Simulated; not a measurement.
Two runs on N

The structure comes from a relaxation in the same program, started in the diamond type, and has space group Fd-3m. Whether it is a known phase or the ground state wasn't checked.

First run: DFT, PBE, all-electron PAW with datasets made for the crystal, scalar-relativistic.

Command: `dft run input.yaml --threads 1 --pin off --max-ram 2048MiB --backend cpu --events-out ev --progress --plain --runs-dir out` The run took 5.1 s on 1 thread of Arm Neoverse V2, on a shared host, peak memory 0.3 GiB.

```yaml
crystal:
  lattice:
    - [0.0, 2.092068036, 2.092068036]
    - [2.092068036, 0.0, 2.092068036]
    - [2.092068036, 2.092068036, 0.0]
  atoms:
    - { symbol: "N", position: [0.0, 0.0, 0.0] }
    - { symbol: "N", position: [0.25, 0.25, 0.25] }
kpoints:
  mp_grid: { grid: [13, 13, 13] }
  band_path:
    path:
      - [0.0, 0.0, 0.0]
      - [0.5, 0.0, 0.5]
      - [0.625, 0.25, 0.625]
      - [0.375, 0.375, 0.75]
      - [0.0, 0.0, 0.0]
      - [0.5, 0.5, 0.5]
      - [0.5, 0.25, 0.75]
      - [0.5, 0.0, 0.5]
    npoints: 8
scf:
  occupations: { method: fermi_dirac, width: 0.08 }
hamiltonian:
  xc: pbe
  pseudopotentials: { kind: all_electron, datasets: crystal }
output:
  forces: true
  stress: true
  eigenvalues: true
  efg: { contact_densities: true }
```

Result: converged; pressure -0.02 GPa; no gap on the k mesh; 6 SCF iterations.

The input is then changed:

```diff
@@ -5,8 +5,8 @@
     - [2.092068036, 2.092068036, 0.0]
   atoms:
-    - { symbol: "N", position: [0.0, 0.0, 0.0] }
-    - { symbol: "N", position: [0.25, 0.25, 0.25] }
+    - { symbol: "N", position: [0.0, 0.0, 0.0], spin: 2.0 }
+    - { symbol: "N", position: [0.25, 0.25, 0.25], spin: 2.0 }
 kpoints:
-  mp_grid: { grid: [13, 13, 13] }
+  mp_grid: { grid: [6, 6, 6] }
   band_path:
     path:
@@ -22,4 +22,5 @@
 scf:
   occupations: { method: fermi_dirac, width: 0.08 }
+  mixing: { preconditioner: kerker_dos }
 hamiltonian:
   xc: pbe
@@ -30,3 +31,5 @@
   eigenvalues: true
   efg: { contact_densities: true }
+magnetization:
+  spin_polarized: true
```

Q: Predict the outcome of the changed run.

A: It converged; pressure 1.07 GPa; moment 0.00 μB; 5 SCF iterations.

The results part of its log:

```
SCF 1 converged in 5 iterations: F = -2973.916744 eV  dr2 = 9.60e-9
  Residual-converged pass: ⟨swp⟩=3.0  Hψ=644  notcnv=0  max |occ|·‖R‖ = 5.2e-6 eV (tolerance 5.3e-6 eV)  dr2=9.73e-9  dr2_m=5.23e-17  dr2_onsite=3.05e-9  max |Δocc| = 3.9e-11
  greatest PAW one-centre occupation: 0.809 electrons in one spin orbital (limit 2), on the N atom at site 1 (counted from 0), in its partial waves of l = 0
WARN: the starting moments were not kept: the SCF closed with an absolute magnetisation of 2.6e-9 μB, where they sum to 4 μB in size (2 sites). That is at most 0.1 of that sum. Measured as dr2_m measures the in/out step, that magnetisation stands 4.1e-18 eV from none, at or under the dr2_threshold of 6.2e-8 eV: it is no larger than a step whose dr2_m would equal this threshold. The system may hold no moment; this SCF shows only that its start led to no more than that. This SCF took its magnetisation from a saved state (the deck's checkpoint.read, a session's seed or a resume), or from the single point or search that the run made first, and not from the starting moments. Where the run's atoms have moved since that state, how it is taken is a key of its own (checkpoint.density_extrapolation: follow_atoms, where typed, takes the whole of its magnetisation to them with its atoms, but for some exceptions; the density_extrapolation keyword of a session's seed is the same key). To be rid of a resumed run's state, run its deck in a fresh run directory. To be rid of the state of a single point that the run made first, give starting moments in the input or, where a deck that gives them still makes one, type scf.lower_state_search: off. To try another start, run it without that state. A second SCF, from the converged charge density, with the starting moments and any scf.initial_density.shell_occupations laid on it anew, would have followed, and was not run: the deck does not ask for one (magnetization.retry_lost_moments is false, the default). To let it run, set magnetization.retry_lost_moments: true and run the deck again, where that key's refused combinations let it; where memory then withholds it, that run's warning says so.
NSCF: frozen V_eff on 57 k-points
SCF converged after 5 iterations
Magnetization: 0.0000 μB (5.0000 up, 5.0000 down)
Absolute magnetization: 0.0000 μB (∫|ρ↑−ρ↓|)
Spin contamination: -0.0164 ħ² per cell (⟨S²⟩ above its minimum at these occupations)
Per-site moments (μB) at R_I (Å): [(9.540217283640194e-10, 0.7473609270688347), (9.540216986748247e-10, 0.7473609270688347)]
Free energy (F): -2973.916744 eV
Harris-Foulkes:  -2973.916744 eV  (|F-HF|=6.78e-9)
Internal energy: -2973.908770 eV  (E = F + TS)
E sigma→0 (E₀):  -2973.912757 eV
Entropy (-TS):   -0.007974 eV (-3.987 meV/atom)
Past the cutoff: the bands carry plane waves up to 1.75 times it, of which those up to 1.5 times it add -0.000070 eV an atom, each by itself; the spheres take 0.000089 eV an atom off the energy for waves past 1.75 times it
By the cutoff:   a pressure is off by up to 0.006 GPa (1.2 times the spheres' own share and the shells' term, over an atom's volume, and 0.004 GPa: a bound that held against runs at twice the plane waves)
Past the cutoffs: a stress includes 0.0011 GPa for waves and charges beyond them, in addition to the slope of what the spheres take
In the spheres:  the bands' charges fall short by 5.0e-7 e at most (sound up to 1e-3)
Fermi energy:    6.929740 eV
--- Per-component energies (eV) ---
  The terms above E_closure are by the made datasets' own strengths, without shells solved beside the bands.
--- Forces (eV/Å), atoms counted from 1 ---
  atom   1  N      0.00000000    -0.00000000     0.00000000
  atom   2  N      0.00000000    -0.00000000    -0.00000000
  max |Σ_I F_I| component: 2.06e-16 eV/Å
--- Stress (GPa, compression-positive) ---
        1.071827      -0.000000      -0.000000
        0.000000       1.071827       0.000000
       -0.000000       0.000000       1.071827
  P = ⅓ Tr σ = 1.0718 GPa (10.718 kbar)
--- PAW observables at the nuclei: V_zz in 10²¹ V/m², potentials from the cell's mean, atoms counted from 1 ---
  atom   1  N  V_zz =    +0.000000   η = 0.0000   by run symmetry: forbidden
            electrostatic potential = -510.287528 V   contact ρ = 1430.239688 e/Å³   contact ρ_s (e/Å³): all electrons +0.000000, valence +0.000000
  atom   2  N  V_zz =    +0.000000   η = 0.0000   by run symmetry: forbidden
            electrostatic potential = -510.287528 V   contact ρ = 1430.239688 e/Å³   contact ρ_s (e/Å³): all electrons +0.000000, valence +0.000000
--- Band table (eV; the first three rows and the last of 32) ---
  k-point 0 ↑: bands = ["-13.6346", "0.8205", "3.2660", "3.2660", "3.2660", "7.3798", "7.3798", "7.3798", "17.7244"]
  k-point 1 ↑: bands = ["-13.1662", "-1.4067", "2.8032", "2.8032", "3.8746", "7.9619", "7.9619", "8.3105", "18.5845"]
  k-point 2 ↑: bands = ["-11.8994", "-4.6051", "2.1238", "2.1238", "3.6791", "8.8105", "8.8105", "10.4104", "19.8009"]
  k-point 15 ↓: bands = ["-8.3833", "-8.3833", "-0.3592", "-0.3592", "7.4599", "7.4599", "11.1063", "11.1063", "19.7695"]
```
